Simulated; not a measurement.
Calculated quadrupolar parameters for SiO2 at a changed volume

The cell is a computed structure from the Materials Project (it need not be an observed phase), relaxed with PBE at fixed cell and then changed (volume scaled by 0.95).

Space group P2_1 (No. 4); a = 4.8472, b = 8.0410, c = 4.9202 Å, β = 118.37°.

| site | Wyckoff | site symmetry | x | y | z |
| --- | --- | --- | --- | --- | --- |
| Si1 | 2a | 1 | 0.5735 | 0.9380 | 0.3444 |
| Si2 | 2a | 1 | 0.7540 | 0.5634 | 0.3104 |
| O5 | 2a | 1 | 0.4470 | 0.9437 | 0.5909 |
| O6 | 2a | 1 | 0.6493 | 0.7507 | 0.3047 |
| O7 | 2a | 1 | 0.1199 | 0.5503 | 0.5465 |
| O8 | 2a | 1 | 0.6964 | 0.5089 | 0.9753 |

One atom of each set is listed.

The numbers come from a DFT calculation (PBE, plane waves and PAW (field gradients read without the response of the frozen cores, which leaves them typically 4 to 6 % off), scalar-relativistic, 420 eV cutoff, Γ-centred 5×3×5 k-points, Fermi–Dirac smearing 0.02 eV).

Conventions: |V_zz| ≥ |V_yy| ≥ |V_xx|, η = (V_xx − V_yy)/V_zz, C_Q = eQV_zz/h.

O-17: I = 5/2, Q = -25.58 mb. Nuclear quadrupole moments: year-2017 set (Pyykkö).

```csv
site,atoms,first shell,"V_xx, V_yy, V_zz (10²¹ V/m²)",η,C_Q (MHz)
Si1,2,4 O at 1.58–1.60 Å,"-0.026, -0.31, 0.33",0.84,–
Si2,2,4 O at 1.59–1.60 Å,"-0.090, -0.22, 0.31",0.42,–
O5,2,"2 Si at 1.60 Å, angle 139°","-3.29, -5.39, 8.68",0.24,-5.37
O6,2,"2 Si at 1.58–1.59 Å, angle 173°","-4.74, -5.14, 9.88",0.04,-6.11
O7,2,"2 Si at 1.60 Å, angle 145°","-3.69, -5.32, 9.01",0.18,-5.57
O8,2,"2 Si at 1.60 Å, angle 141°","-3.34, -5.40, 8.74",0.24,-5.40
```

At O5, O7 and O8 V_zz runs parallel to the line that joins its two neighbours (within 1°) in each case. At O6 V_zz points along the line of its two bonds (within 1°).

Si has no stable isotope with a ground-state quadrupole moment in the table, so no C_Q is given.

At this changed cell the PBE pressure is 11 GPa. The atoms aren't relaxed in the changed cell (largest force 0.7 eV/Å).

The run behind this (12 atoms in its input) needed 14 s of wall time on one thread of Intel Xeon Platinum 8488C (Sapphire Rapids), with a peak memory of 0.49 GiB. Command: `dft run input.yaml --threads 1 --pin off --max-ram 3072MiB --backend cpu --events-out ev --progress --plain --runs-dir out`. The host was shared, so the time is rough. The program was a development build.
